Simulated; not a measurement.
What a trial cell of TiI relaxes into

Level of theory: DFT PBE, scalar-relativistic, plane waves, PAW. Cutoff 420 eV, Γ-centred k mesh, Gaussian smearing, no spin polarisation in the final step.

A relaxed cell is given with its space group left out.

```yaml
crystal:
  lattice:
    - [4.66844, 0.00000, 0.00000]
    - [-2.33422, 4.04299, 0.00000]
    - [0.00000, 0.00000, 5.08453]
  atoms:
    - { symbol: Ti, position: [0.00000, 0.00000, 0.00000] }
    - { symbol: Ti, position: [0.00000, 0.00000, 0.50000] }
    - { symbol: I, position: [0.33333, 0.66667, 0.25000] }
    - { symbol: I, position: [0.66667, 0.33333, 0.75000] }
```

Energies over the elements count from the elements' standard structures at the same level, with no empirical corrections.

(1) What space group does it have?

(2) What is its formation energy per atom?

(3) Is it a metal?

Results:

(1) P6_3/mmc (No. 194). Conventional cell: a = 4.668 Å, c = 5.085 Å. Ti is coordinated by 2 Ti at 2.54 Å and 6 I at 2.98 Å; I is coordinated by 6 Ti at 2.98 Å and 6 I at 3.71 Å.

(2) 0.10 eV/atom.

(3) Yes, bands cross the Fermi level on the 12×12×10 mesh.

The final run used a 12×12×10 mesh on its 4-atom cell and 0.10 eV smearing. The k mesh leaves about 4 meV/atom of noise in metals. Spin–orbit coupling is left out. The cell came from a trial start, so TiI may not exist in this structure.

Cost: 3 runs of about 12 core-minutes in all, on Arm Neoverse V2 (shared hosts).